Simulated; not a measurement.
Geometry optimisation: input, command and trajectory.

```yaml
crystal:
  lattice:
    - [2.9998516067, 0.0, 0.0]
    - [0.0, 2.9998516067, 0.0]
    - [0.0, 0.0, 6.0103490746]
  atoms:
    - { symbol: B, position: [0.5, 0.0, 0.655] }
    - { symbol: B, position: [0.0, 0.5, 0.345] }
    - { symbol: Pt, position: [0.5, 0.0, 0.1464] }
    - { symbol: Pt, position: [0.0, 0.5, 0.8536] }
    - { symbol: O, position: [0.0, 0.0, 0.0] }
    - { symbol: O, position: [0.5, 0.5, 0.0] }
basis:
  ecutwfc: 420
kpoints:
  mp_grid: { grid: [6, 6, 4] }
hamiltonian:
  xc: pbe
scf:
  occupations: { method: gaussian, width: 0.1 }
  lower_state_search: "off"
output:
  forces: true
  stress: true
  eigenvalues: true
relax:
  adjacent_minimum: "off"
  f_tol: 0.04
  max_steps: 70
  cell: { stress_tol: 0.4 }
```

```bash
dft run input.yaml --threads 1 --pin off --max-ram 2560MiB --backend cpu --events-out ev --progress --plain --runs-dir out
```

Method: DFT PBE, scalar-relativistic, plane waves, PAW.

Of 18 frames 10 are shown, positions in Å and forces in eV/Å; the SCF threshold varies from step to step. Steps run on the plane waves of an earlier cell, with a Pulay correction in the pressure. The basis is chosen afresh for the last frame, the zero of the energies, and at times for earlier ones too; energy and pressure can step there, also at an unchanged geometry. Here that happened at step 13 (-27 meV/atom, 3.2 GPa); frames between the last choice of the basis and such a step carry an error that grows, as the cell changes, to that size.

```xyz
6
Lattice="2.9999 0.0000 0.0000 0.0000 2.9999 0.0000 0.0000 0.0000 6.0103" Properties=species:S:1:pos:R:3:forces:R:3 pbc="T T T" step=1 free_energy_over_end_meV_per_atom=3976.01 pressure_GPa=218.16
B     1.4999    0.0000    3.9368    0.0000    0.0000   -2.3358
B     0.0000    1.4999    2.0736    0.0000    0.0000    2.3358
Pt    1.4999    0.0000    0.8799    0.0000    0.0000   33.1067
Pt    0.0000    1.4999    5.1304    0.0000    0.0000  -33.1067
O     0.0000    0.0000    0.0000    0.0000    0.0000    0.0000
O     1.4999    1.4999    0.0000    0.0000    0.0000    0.0000
6
Lattice="3.1582 0.0000 0.0000 0.0000 3.1582 0.0000 0.0000 0.0000 6.2221" Properties=species:S:1:pos:R:3:forces:R:3 pbc="T T T" step=3 free_energy_over_end_meV_per_atom=688.04 pressure_GPa=23.54
B     1.5791    0.0000    3.9838    0.0000    0.0000   -1.2927
B     0.0000    1.5791    2.2383    0.0000    0.0000    1.2927
Pt    1.5791    0.0000    1.2900    0.0000    0.0000    7.2050
Pt    0.0000    1.5791    4.9321    0.0000    0.0000   -7.2050
O     0.0000    0.0000    0.0000    0.0000    0.0000    0.0000
O     1.5791    1.5791    0.0000    0.0000    0.0000    0.0000
6
Lattice="3.0979 0.0000 0.0000 0.0000 3.0979 0.0000 0.0000 0.0000 6.0465" Properties=species:S:1:pos:R:3:forces:R:3 pbc="T T T" step=5 free_energy_over_end_meV_per_atom=245.63 pressure_GPa=22.33
B     1.5489    0.0000    3.4800    0.0000    0.0000    2.6700
B     0.0000    1.5489    2.5665    0.0000    0.0000   -2.6700
Pt    1.5489    0.0000    1.5949    0.0000    0.0000   -1.7134
Pt    0.0000    1.5489    4.4516    0.0000    0.0000    1.7134
O     0.0000    0.0000    0.0000    0.0000    0.0000    0.0000
O     1.5489    1.5489    0.0000    0.0000    0.0000    0.0000
6
Lattice="3.0861 0.0000 0.0000 0.0000 3.0861 0.0000 0.0000 0.0000 6.3435" Properties=species:S:1:pos:R:3:forces:R:3 pbc="T T T" step=7 free_energy_over_end_meV_per_atom=146.73 pressure_GPa=2.80
B     1.5430    0.0000    3.7092    0.0000    0.0000    0.1831
B     0.0000    1.5430    2.6343    0.0000    0.0000   -0.1831
Pt    1.5430    0.0000    1.6449    0.0000    0.0000    1.5835
Pt    0.0000    1.5430    4.6986    0.0000    0.0000   -1.5835
O     0.0000    0.0000    0.0000    0.0000    0.0000    0.0000
O     1.5430    1.5430    0.0000    0.0000    0.0000    0.0000
6
Lattice="3.0152 0.0000 0.0000 0.0000 3.0152 0.0000 0.0000 0.0000 6.9378" Properties=species:S:1:pos:R:3:forces:R:3 pbc="T T T" step=9 free_energy_over_end_meV_per_atom=71.11 pressure_GPa=-4.07
B     1.5076    0.0000    4.0086    0.0000    0.0000    1.3379
B     0.0000    1.5076    2.9292    0.0000    0.0000   -1.3379
Pt    1.5076    0.0000    2.0399    0.0000    0.0000   -1.0808
Pt    0.0000    1.5076    4.8978    0.0000    0.0000    1.0808
O     0.0000    0.0000    0.0000    0.0000    0.0000    0.0000
O     1.5076    1.5076    0.0000    0.0000    0.0000    0.0000
6
Lattice="2.9715 0.0000 0.0000 0.0000 2.9715 0.0000 0.0000 0.0000 6.9590" Properties=species:S:1:pos:R:3:forces:R:3 pbc="T T T" step=10 free_energy_over_end_meV_per_atom=41.24 pressure_GPa=-0.49
B     1.4858    0.0000    4.0750    0.0000    0.0000    0.2398
B     0.0000    1.4858    2.8840    0.0000    0.0000   -0.2398
Pt    1.4858    0.0000    2.0434    0.0000    0.0000   -0.5027
Pt    0.0000    1.4858    4.9156    0.0000    0.0000    0.5027
O     0.0000    0.0000    0.0000    0.0000    0.0000    0.0000
O     1.4858    1.4858    0.0000    0.0000    0.0000    0.0000
6
Lattice="2.9361 0.0000 0.0000 0.0000 2.9361 0.0000 0.0000 0.0000 7.0639" Properties=species:S:1:pos:R:3:forces:R:3 pbc="T T T" step=12 free_energy_over_end_meV_per_atom=35.01 pressure_GPa=0.18
B     1.4681    0.0000    4.1398    0.0000    0.0000   -0.0072
B     0.0000    1.4681    2.9242    0.0000    0.0000    0.0072
Pt    1.4681    0.0000    2.0718    0.0000    0.0000   -0.0250
Pt    0.0000    1.4681    4.9922    0.0000    0.0000    0.0250
O     0.0000    0.0000    0.0000    0.0000    0.0000    0.0000
O     1.4681    1.4681    0.0000    0.0000    0.0000    0.0000
6
Lattice="2.9266 0.0000 0.0000 0.0000 2.9266 0.0000 0.0000 0.0000 7.3093" Properties=species:S:1:pos:R:3:forces:R:3 pbc="T T T" step=14 free_energy_over_end_meV_per_atom=1.99 pressure_GPa=-0.95
B     1.4633    0.0000    4.2718    0.0000    0.0000    0.0014
B     0.0000    1.4633    3.0374    0.0000    0.0000   -0.0014
Pt    1.4633    0.0000    2.1861    0.0000    0.0000   -0.1485
Pt    0.0000    1.4633    5.1232    0.0000    0.0000    0.1485
O     0.0000    0.0000    0.0000    0.0000    0.0000    0.0000
O     1.4633    1.4633    0.0000    0.0000    0.0000    0.0000
6
Lattice="2.9237 0.0000 0.0000 0.0000 2.9237 0.0000 0.0000 0.0000 7.2634" Properties=species:S:1:pos:R:3:forces:R:3 pbc="T T T" step=16 free_energy_over_end_meV_per_atom=0.02 pressure_GPa=0.16
B     1.4618    0.0000    4.2457    0.0000    0.0000    0.0038
B     0.0000    1.4618    3.0177    0.0000    0.0000   -0.0038
Pt    1.4618    0.0000    2.1589    0.0000    0.0000    0.0134
Pt    0.0000    1.4618    5.1045    0.0000    0.0000   -0.0134
O     0.0000    0.0000    0.0000    0.0000    0.0000    0.0000
O     1.4618    1.4618    0.0000    0.0000    0.0000    0.0000
6
Lattice="2.9225 0.0000 0.0000 0.0000 2.9225 0.0000 0.0000 0.0000 7.2783" Properties=species:S:1:pos:R:3:forces:R:3 pbc="T T T" step=18 free_energy_over_end_meV_per_atom=0.00 pressure_GPa=0.03
B     1.4612    0.0000    4.2538    0.0000    0.0000    0.0019
B     0.0000    1.4612    3.0245    0.0000    0.0000   -0.0019
Pt    1.4612    0.0000    2.1659    0.0000    0.0000   -0.0040
Pt    0.0000    1.4612    5.1124    0.0000    0.0000    0.0040
O     0.0000    0.0000    0.0000    0.0000    0.0000    0.0000
O     1.4612    1.4612    0.0000    0.0000    0.0000    0.0000
```

The start puts this composition into another compound's structure type, which needn't suit it. At the end the space group is P4/nmm (tolerance 0.05 Å).

It took 39 s on 1 thread of Oxide Virtual Turin-like Processor (Zen 5), with other jobs on the host, peak memory 0.41 GiB.

The k mesh is coarse. Spin–orbit coupling is left out, which can shift energies with elements as heavy as these. Spin polarisation was left out, and a magnetic state may lie lower.